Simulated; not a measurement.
The calculation used an electronic-structure code, DFT PBE, scalar-relativistic, plane waves, PAW, and for the lanthanide a 4f-in-core norm-conserving potential. Cutoff 660 eV, Γ-centred meshes of about 0.25 Å⁻¹ or finer for metals and 0.3 Å⁻¹ for insulators (2π included), Gaussian smearing. No spin polarisation.

Temperature and zero-point effects are left out.

Two relaxed structures of Nd2H3:

1.

```yaml
crystal:
  lattice:
    - [2.33669, -2.93172, 0.00000]
    - [2.33669, 2.93172, 0.00000]
    - [0.00000, 0.00000, 11.80763]
  atoms:
    - { symbol: Nd, position: [0.53692, 0.46308, 0.95798] }
    - { symbol: Nd, position: [0.46308, 0.53692, 0.45798] }
    - { symbol: Nd, position: [0.02296, 0.97704, 0.71163] }
    - { symbol: Nd, position: [0.97704, 0.02296, 0.21163] }
    - { symbol: H, position: [0.91820, 0.08180, 0.01694] }
    - { symbol: H, position: [0.08180, 0.91820, 0.51694] }
    - { symbol: H, position: [0.02727, 0.48519, 0.83647] }
    - { symbol: H, position: [0.97273, 0.51480, 0.33648] }
    - { symbol: H, position: [0.51480, 0.97273, 0.83647] }
    - { symbol: H, position: [0.48519, 0.02727, 0.33648] }
```

2.

```yaml
crystal:
  lattice:
    - [1.92536, 1.11160, 6.35593]
    - [-1.92536, 1.11160, 6.35593]
    - [0.00000, -2.22321, 6.35593]
  atoms:
    - { symbol: Nd, position: [0.77754, 0.77754, 0.77754] }
    - { symbol: Nd, position: [0.27930, 0.27930, 0.27930] }
    - { symbol: H, position: [0.65435, 0.65435, 0.65435] }
    - { symbol: H, position: [0.40165, 0.40165, 0.40165] }
    - { symbol: H, position: [0.90331, 0.90331, 0.90331] }
```

Question: Which is lower in energy, and by how much?

Answer: Cell 2 is lower, by 88 meV/atom. Cell 1 has space group Cmc2_1 (No. 36), 16.2 Å³/atom and no gap on its mesh; cell 2 has space group R3m (No. 160), 16.3 Å³/atom and no gap. Counting H atoms around Nd (those within 1.25 times the shortest such distance or 1.15 times the sum of covalent radii, 1.27 where that leaves under three; a slash parts the counts of unlike sites), cell 1 and cell 2 both have Nd 5/7. Both come from trial cells of a structure search.

With hydrogen, zero-point motion can shift such differences by 10 meV/atom or more. With atoms moved at random, cell 1 and cell 2 came back.

The lanthanide is trivalent by construction, without f bands, f moments or other valences.

Wall times, where recorded: PBE cell relaxation (2 runs, 5 to 10 atoms), 3 to 3.7 min each on one thread; PBE phonon run, 13 min on 3 threads. They ran on Arm Neoverse V1. Launch command of the longest: `dft run input.yaml --threads 3 --pin off --max-ram 8448MiB --backend cpu --events-out ev --progress --plain --runs-dir out`. This isn't a like-for-like benchmark. The hosts were shared with other jobs. The program was a development build.
